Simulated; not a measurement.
## Na2GeAs: reading a single point

```xyz
8
Lattice="4.3063 3.6057 0.0000 4.3063 -3.6057 0.0000 0.0000 0.0000 -5.4772" Properties=species:S:1:pos:R:3 pbc="T T T"
Na    7.0881   -1.0096   -3.9545
Na    1.5244    1.0096   -1.2159
Na    7.0881    1.0096   -1.5226
Na    1.5244   -1.0096   -4.2612
Ge    4.3511    0.0000    0.0000
Ge    4.2615    0.0000   -2.7386
As    4.3063   -2.0495   -4.1079
As    4.3063    2.0495   -1.3693
```

Method: r2SCAN, no spin polarisation; PAW, plane waves to 500 eV, 5×5×5 Γ-centred mesh, methfessel-paxton occupations (width 0.0581 eV), atoms fixed.

Contacts: Ge–As at 2.47 Å: least valence density 0.46 e/Å³ and ELF 0.54 there. Ge–Ge at 2.74 Å: least valence density 0.29 e/Å³ and ELF 0.45 there. Na–As at 2.97 Å: least valence density 0.09 e/Å³ and ELF 0.04 there. Both are smooth PAW fields, read partly inside the augmentation spheres.
Stress: The pressure is 4.6 GPa (compression positive), so with the atoms held at these fractions the cell would first expand; the forces are large, so a full relaxation may end otherwise. The principal stresses 1.5, 3.8, 8.6 GPa differ, so its shape would change too.
At the Fermi level: It is a metal, with about 5 states/eV a cell as the mean within 0.25 eV of the Fermi level, mostly Ge p (43 %) and As p (37 %).
Charges: Bader charges in e: Na +0.80, Ge -0.40, As -1.20. In the mean Na gives up most and As takes most.
Forces: The largest is on As7 (and as large on other atoms): 2.30 eV/Å, components (0.00, -2.30, 0.00). It makes 146° with the line to a nearest neighbour, Ge5 at 2.47 Å, pointing away from it.

Origin: a known structure type with other elements, at an estimated volume, so it need not be a known compound. Caveats: many states at the Fermi level without spin polarisation, so a magnetic state may lie lower; atoms or cell far from equilibrium.

Timing: the run behind this (8 atoms in its input) took 1.7 min of wall time on one thread (processor not recorded). The program was a development build.
